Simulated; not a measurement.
## Calculated with an electronic-structure code: TlSbSe2, settings compared

Input:

```yaml
crystal:
  lattice:
    - [2.111978, 3.65805, 0.0]
    - [-2.111978, 3.65805, 0.0]
    - [0.0, -2.438697, 7.414755]
  atoms:
    - { symbol: Se, position: [0.243, 0.243, 0.729] }
    - { symbol: Se, position: [0.757, 0.757, 0.271] }
    - { symbol: Sb, position: [0.5, 0.5, 0.5] }
    - { symbol: Tl, position: [0.0, 0.0, 0.0] }
  symmetry: { tolerance: 0.0003 }
kpoints:
  mp_grid: { grid: [5, 5, 5], shift: [0, 0, 0] }
magnetization:
  spin_polarized: false
scf:
  occupations: { method: fermi_dirac, width: 0.0157 }
hamiltonian:
  pseudopotentials: { kind: paw }
  xc: r2scan
basis:
  ecutwfc: 500
output:
  forces: true
  stress: true
  eigenvalues: true
  write_density: true
  write_potential: true
  elf: true
  volumetric_format: npy
```

The command:

```bash
dft run input.yaml --threads 1 --pin off --max-ram 2560MiB --backend cpu --events-out ev --progress --plain --runs-dir out
```

Origin of the cell: a known structure type with other elements, at an estimated volume, so it need not be a known compound.

Output of this run (shortened):

```
Warning: crystal.lattice misses the space group found at crystal.symmetry.tolerance 3.0e-4 in a digit that the deck types, which is why this is a warning: making the lattice exact moves one o […]
Pseudopotentials: kind: paw
Pseudopotential: Se, paw, valence charge 16, recommended cutoff 500 eV (meta_gga), Se.paw
Pseudopotential: Sb, paw, valence charge 15, recommended cutoff 500 eV (meta_gga), Sb.paw
Pseudopotential: Tl, paw, valence charge 13, recommended cutoff 500 eV (meta_gga), Tl.paw
Functional definition: r2SCAN
  exchange = r2scan_x(k0 = k0, k1 = k1, a1 = a1)
  correlation = r2scan_c
Crystal: 4 atoms, lattice volume = 114.569 Å³
Basis set: ecut = 500 eV, 2919 PW (Γ), exchange–correlation on 128×128×240 points (64 copies of the dense FFT grid, shifted against one another)
Bands: 36, of which v1, the nominal top of the filled ones, is band 30 counted from 1 (29 counted from 0)
[… 12 lines left out …]
Initial density: superposition of atomic densities (neutral atoms: chi_scale 0, normalization atom), corrected by the library's trained network
Functional: x = r2scan, c = r2scan; τ floored in thin density (d = 2e-4 eV/Å³)
SCF iter   1: F=—  HF=-28915.435398 eV  Δρ=5.91e-3  dr2=5.20e-2  dr2_τ=8.47e-3
SCF iter   2: F=—  HF=-28915.431042 eV  Δρ=2.25e-3  dr2=5.69e-3  dr2_τ=5.35e-4  defer=25
SCF iter   3: F=—  HF=-28915.430698 eV  Δρ=7.78e-4  dr2=8.44e-4  dr2_τ=2.14e-5  defer=25
SCF iter   4: F=—  HF=-28915.430822 eV  Δρ=2.54e-4  dr2=6.20e-5  dr2_τ=6.27e-6  defer=25
SCF iter   5: F=—  HF=-28915.430844 eV  Δρ=7.03e-5  dr2=5.41e-6  dr2_τ=1.73e-7  defer=25
SCF iter   6: F=—  HF=-28915.430846 eV  Δρ=1.18e-5  dr2=2.31e-7  dr2_τ=4.97e-9  defer=25
SCF iter   7: F=-28915.430846 eV  HF=-28915.430846 eV  Δρ=4.00e-6  dr2=1.94e-8  dr2_τ=1.67e-9
SCF 1 converged in 7 iterations: F = -28915.430846 eV  dr2 = 1.94e-8
SCF converged after 7 iterations
Free energy (F): -28915.430846 eV
Harris-Foulkes:  -28915.430846 eV  (|F-HF|=1.56e-9)
Internal energy: -28915.430838 eV  (E = F + TS)
E sigma→0 (E₀):  -28915.430842 eV
Entropy (-TS):   -0.000009 eV (-0.002 meV/atom)
Fermi energy:    8.628180 eV
--- Per-component energies (eV) ---
  E_band       = -1003.659133
  E_kinetic    = 773.576609
  E_local      = -7562.196254  (includes V_loc(G=0)·N_el)
  E_nonlocal   = -511.005618
  E_hartree    = 3551.681258
  E_xc         = -541.919754
  E_vxc        = -469.916987  (∫ρ·V_xc dr)
  E_paw        = -18640.353345  (= ΣΔE_a)
  E_vpaw       = -366.848742  (= ΣTr[D̂ρ^β])
  E_aug_tail   = -0.000400  (compensation charges beyond the density's cutoff)
  E_vtau       = 29.374134  (kinetic-family band-sum trace: ∫τ·v_τ [+ j·A + Jᵃ·Aᵃ] dr)
  E_ewald      = -5983.229591
  E_core_change = -1.983743  (= ΣΔE_core)
  E_smearing   = -0.000009  (= −TS)
  Σ components = -28915.430846   (vs F -28915.430846, Δ=0.00e0)
--- Forces (eV/Å), atoms counted from 1 ---
  atom   1  Se     0.000000    -0.000000    -0.696800
  atom   2  Se     0.000000     0.000000     0.696800
  atom   3  Sb    -0.000000     0.000000     0.000000
  atom   4  Tl     0.000000     0.000000     0.000000
  max |Σ_I F_I| component: 1.16e-18 eV/Å
--- Stress (GPa, compression-positive) ---
       -1.008266      -0.000000      -0.000000
       -0.000000      -1.008266      -0.000000
       -0.000000      -0.000000      -1.361001
  P = ⅓ Tr σ = -1.1258 GPa (-11.258 kbar)
```

The same input was run again with these changes:

1. `basis.ecutwfc` 500 → "500 eV"; `scf.lower_state_search` default → light; `scf.occupations.method` fermi_dirac → cold; `scf.occupations.width` 0.0157 → 0.05
2. `accuracy` default → medium
3. `basis.ecutrho_ratio` default → 8
4. `hamiltonian.xc` r2scan → revpbe

```
 run        end  SCF iterations  P (GPa)  max force component (eV/Å)  moment (μB)  ΔE(σ→0) (meV/atom)
base  converged               7    -1.13                       0.697            –                   0
   1  converged               9    -1.13                       0.697            –                0.00
   2  converged               7    -1.13                       0.697            –                0.00
   3  converged               7    -1.13                       0.697            –                0.00
   4  converged               7     1.07                       0.639            –                   –
```

Energies are compared only where functional, datasets, charge and starting cell are the same.

Caveats of the base run: no spin-orbit coupling, though heavy elements are present.

Run 4: forces of this functional can be a tenth off on datasets made under PBE.

Time of the base run: 20 s on 1 thread of Intel(R) Xeon(R) Platinum 8259CL CPU @ 2.50GHz (Skylake/Cascade Lake), on a shared host, peak memory 0.81 GiB, from the program's own first density.
